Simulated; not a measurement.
Computed with DFT PBE, scalar-relativistic, plane waves, PAW. Cutoff 420 eV, Γ-centred meshes of about 0.25 Å⁻¹ or finer for metals and 0.3 Å⁻¹ for insulators (2π included), Gaussian smearing. No spin polarisation.

Relaxed structures of W₂Se, with energies over the first row. Coordination counts Se atoms around W (those within 1.25 times the shortest such distance or 1.15 times the sum of covalent radii; a slash parts the counts of unlike sites).

```csv
#,form,sites,V (Å³/atom),coordination,ΔE (meV/atom)
1,P6_3mc,"W 2a, 2b; Se 2a",18.5,W 1/3,0
2,"anti-cadmium chloride type, R-3m",W 6c; Se 3a,17.2,W 3,23
```

A further structure, relaxed alike:

```
CELL_PARAMETERS angstrom
-1.50334 2.27258 3.63175
1.50334 -2.27258 3.63175
1.50334 2.27258 -3.63175
ATOMIC_POSITIONS crystal
W 0.81473 0.81473 0.00000
W 0.18527 0.18527 0.00000
Se 0.50000 0.00000 0.50000
```

Task: Where does it fall in the ranking, and at what energy?

Result: It is the highest, 166 meV/atom above row 1, with space group Immm (No. 71) and 16.5 Å³/atom. Counting Se atoms around W, this cell has W 4 and row 1 has W 1/3. W is surrounded by 4 Se at 2.64–2.74 Å, 1 W at 2.69 Å and 6 W at 2.88–3.01 Å; around Se lie 8 W at 2.64–2.74 Å and 2 Se at 3.01 Å.

Even the lowest cell shown lies +0.38 eV/atom against the elements' standard structures at this level. For metals, differences of a few meV/atom aren't resolved. Spin–orbit coupling, which can matter for W, is left out. With atoms moved at random, row 1 came back. Row 2 and the further cell had no clear such test and can be saddle points. Some structure types and database cells were kept out of the candidates from the start, so a known form may be missing.

Wall time of the runs, where recorded: PBE cell relaxation (3 runs, 3 to 6 atoms), 75 s to 3.2 min each on one thread; PBE phonon run, 30 min on 3 threads. They ran on Intel Xeon at 2.7 GHz. Launch command of the longest: `dft run input.yaml --threads 3 --pin off --max-ram 7680MiB --backend cpu --events-out ev --progress --plain --runs-dir out`. Each time covers all that its run computed. The hosts were shared, so the times are rough. The program was a development build.
